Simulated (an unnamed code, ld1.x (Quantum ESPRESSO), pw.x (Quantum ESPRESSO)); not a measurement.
What a changed setting does to a pw.x run (fcc Os)

Potential: norm-conserving Troullier–Martins (Kleinman–Bylander form), ld1.x (Quantum ESPRESSO) 7.5, PBE; core [Xe] 4f14, reference 5d6 6s2 6p0; waves: 6s (bound): rc 1.90 bohr; 6p (bound, empty): rc 3.25 bohr; 5d (bound): rc 2.30 bohr; local part: all-electron potential smoothed inside 2.25 bohr (lloc = -2); core correction: Bessel-smoothed model core inside 1.60 bohr.

The reference run (k-mesh 15³, cutoffs 75/300 Ry, Fermi–Dirac 0.01 Ry, mixing_beta 0.4, conv_thr 1e-9, no spin) gives -1.72 GPa at 14.323 Å³/atom, where all-electron LAPW gives 0.41 GPa. This run, with its own iteration cap, changes degauss to 0, a wrong or extreme entry chosen on purpose.

```
&control
  calculation='scf', prefix='x', pseudo_dir='./', outdir='./tmp', tstress=.true., disk_io='none'
/
&system
  ibrav=0, nat=1, ntyp=1, ecutwfc=75, ecutrho=300, nbnd=11,
  occupations='smearing', smearing='fd', degauss=0
/
&electrons
  conv_thr=1e-09, mixing_beta=0.4, electron_maxstep=70
/
ATOMIC_SPECIES
Os 1.0 Os.UPF
CELL_PARAMETERS angstrom
  0.00000000 1.92753083 1.92753083
  1.92753083 0.00000000 1.92753083
  1.92753083 1.92753083 0.00000000
ATOMIC_POSITIONS crystal
Os 0.0000 0.0000 0.0000
K_POINTS automatic
15 15 15 0 0 0
```

```bash
pw.x < Os.scf.in > Os.scf.out
```

Problem. How does the run end?

Solution. It stops with "set_occupations: smearing requires a value for gaussian broadening (degauss)".

```
Error in routine  set_occupations (1):
      smearing requires a value for gaussian broadening (degauss)
```

One of the runs behind this needed 2 s of wall time on one thread of Arm Neoverse V2. The host was shared, so the time is rough.
